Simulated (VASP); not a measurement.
# AlN: relaxation of the cell

AlN, P6_3mc (no. 186), 4 atoms in the cell. PBE; PAW potentials Al, N (PBE set).

The cell is changed on purpose: volume scaled by 1.1.

What the run is for: cell; Relaxation passes: 3.

## Input

INCAR.step1:
```
SYSTEM = AlN
GGA = PE ; ISMEAR = 0
SIGMA = 0.03 ; LWAVE = .False.
LCHARG = .False. ; NSW = 80
PREC = Accurate ; LASPH = .True.
LREAL = .False. ; ALGO = Normal
EDIFF = 1E-7 ; NELM = 120
GGA_COMPAT = .False. ; IBRION = 2
ISIF = 3 ; EDIFFG = -0.002
NELMIN = 4 ; ENCUT = 840
EFERMI = MIDGAP ; POTIM = 0.5
```

INCAR.step4, as INCAR.step1 but for:
```
- NSW = 80
- IBRION = 2
- ISIF = 3
- EDIFFG = -0.002
- NELMIN = 4
- POTIM = 0.5
+ ISIF = 2
```

KPOINTS:
```
Automatic mesh
0
Gamma
  10 10 6
  0 0 0
```

POSCAR.step1:
```
AlN
1.0
    3.2134879994      0.0000000000      0.0000000000
   -1.6067439997      2.7829622423      0.0000000000
    0.0000000000      0.0000000000      5.1417872551
Al N
2 2
Direct
    0.6666666667      0.3333333333      0.5000000000
    0.3333333333      0.6666666667      0.0000000000
    0.6666666667      0.3333333333      0.8800000000
    0.3333333333      0.6666666667      0.3800000000
```

Commands (each step's output is kept before the next begins):
```
cat potpaw_PBE.64/Al/POTCAR potpaw_PBE.64/N/POTCAR > POTCAR
cp INCAR.step1 INCAR
cp POSCAR.step1 POSCAR
mpirun -np 1 vasp_std > vasp.out
cp CONTCAR POSCAR
mpirun -np 1 vasp_std > vasp.out
cp CONTCAR POSCAR
mpirun -np 1 vasp_std > vasp.out
cp CONTCAR POSCAR
cp INCAR.step4 INCAR
mpirun -np 1 vasp_std > vasp.out
```

## Result

- Volume (A^3): 42.532
- Pressure left (GPa): 0.02
- Ionic steps: 11
- SCF steps in all: 108

Ionic steps, the passes one after another, each with its plane waves set up anew:

| Step | Energy (eV) | Largest force (eV/A) | Volume (A^3/atom) | Pressure (GPa) | SCF steps |
|---|---|---|---|---|---|
| 1 | -29.64377 | 0.0645 | 11.4958 | -12.98 | 16 |
| 2 | -29.69441 | 0.0332 | 10.0149 | 13.26 | 10 |
| 3 | -29.79325 | 0.0290 | 10.6431 | -0.10 | 9 |
| 4 | -29.79323 | 0.0277 | 10.6265 | 0.20 | 5 |
| 5 | -29.79337 | 0.0074 | 10.6454 | -0.16 | 6 |
| 6 | -29.79337 | 0.0077 | 10.6452 | -0.16 | 4 |
| 7 | -29.79343 | 0.0008 | 10.6369 | -0.01 | 5 |
| 8 | -29.79343 | 0.0002 | 10.6357 | 0.00 | 4 |
| 9 | -29.79249 | 0.0001 | 10.6357 | -0.03 | 15 |
| 10 | -29.79249 | 0.0007 | 10.6329 | 0.02 | 4 |
| 11 | -29.79248 | 0.0007 | 10.6329 | 0.02 | 15 |

The volume after each pass is 10.6357, 10.6329, 10.6329 A^3/atom.

VASP 6.6.1 took 206 s on 1 core (AMD EPYC 9R45 (Zen 5)), a shared host.
